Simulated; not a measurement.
# Si4C4F: the cost of one run

Computed with an electronic-structure code (DFT PBE, scalar-relativistic, plane waves, PAW, unless a step's input says otherwise).

7 further runs of the same task are left out: 2 that didn't finish, 5 set aside as unsound or not needed.

## Step 1: Starting point

It takes space group P6_3mc (No. 186, hexagonal). Conventional cell: a = 3.092 Å, b = 3.092 Å, c = 5.074 Å, α = 90.00°, β = 90.00°, γ = 120.00°. Si (site symmetry 3m) is surrounded by 4 C at 1.89 to 1.91 Å. C (site symmetry 3m) is surrounded by 4 Si at 1.89 to 1.91 Å.

Coordinates:

```cif
data_structure
_symmetry_space_group_name_H-M 'P6_3mc'
_symmetry_Int_Tables_number 186
_cell_length_a 3.0920
_cell_length_b 3.0920
_cell_length_c 5.0738
_cell_angle_alpha 90.000
_cell_angle_beta 90.000
_cell_angle_gamma 120.000
_cell_volume 42.01
loop_
_atom_site_label
_atom_site_type_symbol
_atom_site_symmetry_multiplicity
_atom_site_Wyckoff_symbol
_atom_site_fract_x
_atom_site_fract_y
_atom_site_fract_z
_atom_site_occupancy
Si1 Si 2 b 0.33333 0.66667 0.00456 1
C1 C 2 b 0.33333 0.66667 0.38044 1
```

It is the result of an earlier relaxation at this level (volume 10.50 Å³/atom; gap on the mesh: 2.31 eV).

## Step 4: Setting up the map

Atoms count from 1 in the order of the input.

F is moved over the surface cell; relaxed at each place: the height of the adsorbate's atoms; substrate rigid; the origin of the map has the adsorbate above Si8.

First coordinate, position of F9 along the first surface vector, from above Si8: 6 values from 0.000 to 0.833, periodic. Second coordinate, position of F9 along the second surface vector, from above Si8: 6 values from 0.000 to 0.833, periodic.

Relaxed at each point: the height of the adsorbate's atoms; substrate rigid. Points are written as (first, second).

The two vectors of the plane (Å): (3.092, 0.000, 0.000); (-1.546, 2.678, 0.000).

(The set-up runs are not shown.)

## Step 5: The run at (0/6, 0/6) of the map's two axes

input.yaml reads:

```yaml
crystal:
  lattice:
    - [3.0920147208, 0.0, 0.0]
    - [-1.5460073604, 2.6777632971, 0.0]
    - [0.0, 0.0, 23.7337106667]
  atoms:
    - { symbol: C, position: [0.3333333333, 0.6666666667, 0.1685366463] }
    - { symbol: Si, position: [0.6666666667, 0.3333333333, 0.1950728568] }
    - { symbol: C, position: [0.6666666667, 0.3333333333, 0.2754272413] }
    - { symbol: Si, position: [0.3333333333, 0.6666666667, 0.3019634518] }
    - { symbol: C, position: [0.3333333333, 0.6666666667, 0.3835926047] }
    - { symbol: Si, position: [0.6666666667, 0.3333333333, 0.4085741933] }
    - { symbol: C, position: [0.6666666667, 0.3333333333, 0.4915765751] }
    - { symbol: Si, position: [0.3333333333, 0.6666666667, 0.5154571419] }
    - { symbol: F, position: [0.3333333333, 0.6666666667, 0.5862425333], spin: 1.0 }
basis:
  ecutwfc: 420
kpoints:
  mp_grid: { grid: [9, 9, 1] }
hamiltonian:
  xc: pbe
  pseudopotentials: { kind: paw, paw: { folder: soft_1 } }
scf:
  occupations: { method: gaussian, width: 0.05 }
output:
  forces: true
  eigenvalues: true
  populations: true
magnetization:
  spin_polarized: true
relax:
  adjacent_minimum: "off"
  f_tol: 0.025
  max_steps: 16
  constraints: [{ sites: [0, 1, 2, 3, 4, 5, 6, 7] }, { sites: [8], fix: xy }]
efield:
  axis: 3
  dipole_correction: true
  ramp_width: 0.04
```

On the command line:

```sh
$ dft run input.yaml --threads 1 --pin off --max-ram 3072MiB --backend cpu --events-out ev --progress --plain --runs-dir out
```

What time and memory should one allow on 1 thread of Intel Xeon 6975P-C (Granite Rapids), shared host?

About 41 s, with a peak of 0.49 GiB.
